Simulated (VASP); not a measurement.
The system is CdSiN2.

```
CELL_PARAMETERS angstrom
1.56391 0.90292 5.72500
-1.56391 0.90292 5.72500
0.00000 -1.80584 5.72500
ATOMIC_POSITIONS crystal
Cd 0.99670 0.99670 0.99670
Si 0.49231 0.49231 0.49231
N 0.39799 0.39799 0.39799
N 0.86299 0.86299 0.86299
```

The cell was built by a generator and needn't be a form met in nature.

Base run:

| Item | Value |
| --- | --- |
| Program | VASP 6.6.1 |
| Functional | PBE |
| Potentials or basis | VASP PAW PBE potentials, release 64 (Cd, Si, N) |
| Cutoff | 520 eV |
| k mesh | 8 × 8 × 8 |
| Occupations | fermi-dirac, width 0.02 eV |
| Spin | no spin polarisation |

Its results: band gap on the k mesh none (metal or under the smearing width); pressure 5.7 GPa; largest force 0.376 eV/Å.

The run is repeated on the same cell with these changes: functional from PBE to PBEsol; further incar settings from ALGO = Fast; EDIFF = 1e-06; NBANDS = 21 to ALGO = Normal; EDIFF = 1e-06; NBANDS = 21. What comes out?

Band gap on the k mesh none (metal or under the smearing width); pressure 0.6 GPa; largest force 0.487 eV/Å.

Caveats: the PAW data sets were made with another functional, which shifts forces and pressure a little (some runs).

Not every run made on this cell is shown here.

Wall-clock times with 4 atoms in the input: PBEsol single point, 1.9 min; PBE single point, 2.3 min. They ran on one MPI rank of Intel Xeon Platinum 8488C (Sapphire Rapids). Launch command: `mpirun -np 1 vasp_std > vasp.out`. The times give a sense of scale, and aren't a controlled comparison. The hosts were shared with other jobs.
